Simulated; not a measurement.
Level of theory: DFT PBE, scalar-relativistic, plane waves, PAW. Cutoff 420 eV, Γ-centred meshes of about 0.25 Å⁻¹ or finer for metals and 0.3 Å⁻¹ for insulators (2π included), Gaussian smearing. No spin polarisation.

Relaxed structures of BaPt4I, with energies over the first row. Coordination counts Ba or Pt atoms around I (for each partner element, those within 1.25 times its shortest distance or 1.15 times the sum of covalent radii, where it is the nearest in units of that sum or under 1.3; a plus sign parts groups by distance over the sum of covalent radii).

```tsv
#	form	sites	V (Å³/atom)	coordination	ΔE (meV/atom)
1	P-6m2	Ba 1a; Pt 1e, 3k; I 1c	22.1	I 9+3	0
2	F-43m	Ba 4a; Pt 16e; I 4c	21.1	I 4+12	130
```

A further structure, relaxed alike:

```
Ba Pt I
1.0
     5.02740    0.00000    0.00000
     0.00000    5.02740    0.00000
     0.00000    0.00000    6.28929
Ba Pt I
1 4 1
Direct
  0.00000 0.00000 0.64888
  0.50000 0.50000 0.33524
  0.50000 0.00000 0.23743
  0.00000 0.50000 0.23743
  0.00000 0.00000 0.15791
  0.50000 0.50000 0.79143
```

Task: Place it among the others.

Result: It falls between rows 1 and 2, 83 meV/atom above row 1, with space group P4mm (No. 99) and 26.5 Å³/atom. Counting Ba or Pt atoms around I, this cell has I 5+1 and row 1 has I 9+3. Ba has 2 Pt at 3.09–3.20 Å, 4 Pt at 3.61 Å and 4 I at 3.67 Å; around Pt on a site of symmetry 4mm lie 4 Pt at 2.59 Å and 1 I at 2.87 Å; around Pt on a site of symmetry 2mm lie 4 Pt at 2.56–2.59 Å, 4 Pt at 3.55 Å and 2 Ba at 3.61 Å; I has 1 Pt at 2.87 Å, 1 Pt at 3.42 Å and 4 Ba at 3.67 Å; 1 more site not described.

These runs have no spin–orbit coupling, which can matter for I and Pt. A magnetic state wasn't ruled out in cells without spin, among them P-6m2, P4mm, F-43m. Cells relaxed within their symmetry can be saddle points.

Wall times, where recorded: PBE cell relaxation (3 runs, 6 atoms), 93 s to 4 min each on one thread; PBE phonon run, 5 min on 3 threads. They ran on Arm Neoverse V2. Launch command of the longest: `dft run input.yaml --threads 3 --pin off --max-ram 7680MiB --backend cpu --events-out ev --progress --plain --runs-dir out`. Each time covers all that its run computed. The hosts were shared with other jobs. The program was a development build.
